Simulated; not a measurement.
Level of theory: DFT PBE, scalar-relativistic, plane waves, PAW. Settings: cutoff 420 eV, Γ-centred meshes spaced at most about 0.3 Å⁻¹, and about 0.25 Å⁻¹ or finer for metals (2π included), Gaussian smearing. No spin polarisation in the final relaxations.

These are static total energies at zero pressure.

Two forms of In2GaN3 were relaxed alike.

A.

```cif
data_structure
_symmetry_space_group_name_H-M 'P-3m1'
_symmetry_Int_Tables_number 164
_cell_length_a 3.2276
_cell_length_b 3.2276
_cell_length_c 7.9323
_cell_angle_alpha 90.000
_cell_angle_beta 90.000
_cell_angle_gamma 120.000
_cell_volume 71.56
loop_
_atom_site_label
_atom_site_type_symbol
_atom_site_symmetry_multiplicity
_atom_site_Wyckoff_symbol
_atom_site_fract_x
_atom_site_fract_y
_atom_site_fract_z
_atom_site_occupancy
In1 In 2 d 0.33333 0.66667 0.17406 1
Ga1 Ga 1 b 0.00000 0.00000 0.50000 1
N1 N 2 d 0.33333 0.66667 0.64815 1
N2 N 1 a 0.00000 0.00000 0.00000 1
```

B.

```cif
data_structure
_symmetry_space_group_name_H-M 'I-4m2'
_symmetry_Int_Tables_number 119
_cell_length_a 3.4389
_cell_length_b 3.4389
_cell_length_c 14.7486
_cell_angle_alpha 90.000
_cell_angle_beta 90.000
_cell_angle_gamma 90.000
_cell_volume 174.42
loop_
_atom_site_label
_atom_site_type_symbol
_atom_site_symmetry_multiplicity
_atom_site_Wyckoff_symbol
_atom_site_fract_x
_atom_site_fract_y
_atom_site_fract_z
_atom_site_occupancy
In1 In 4 e 0.00000 0.00000 0.33932 1
Ga1 Ga 2 a 0.00000 0.00000 0.00000 1
N1 N 2 d 0.50000 0.00000 0.25000 1
N2 N 4 f 0.00000 0.50000 0.07076 1
```

**Question.** Which is lower in energy, and by how much?

**Answer.** B is lower, by 0.31 eV/atom. A has In and Ga ordered on rock salt sites, space group P-3m1 (No. 164), 11.9 Å³/atom and a gap of 0.23 eV on its mesh; B has In and Ga ordered on zinc blende sites, space group I-4m2 (No. 119), 14.5 Å³/atom and no gap. Counting N atoms around Ga and In (those within 1.25 times the shortest such distance or 1.15 times the sum of covalent radii), A has In 6, Ga 6 and B has In 4, Ga 4. The lower one is the more open, so pressure narrows the difference. Both come from invented guesses.

Kohn–Sham gaps at this level usually fall short of measured ones. The zero gap of I-4m2 may come from the functional, which often closes small gaps. Cells relaxed within their symmetry can be saddle points.

Timing: of two of the runs behind this (PBE cell relaxation; inputs of 6 atoms), the shorter needed 1.7 min of wall time and the longer 15 min, on one thread of AMD EPYC 7571. Launch command: `dft run input.yaml --threads 1 --pin off --max-ram 2560MiB --backend cpu --events-out ev --progress --plain --runs-dir out`. The hosts were shared with other jobs. The program was a development build.
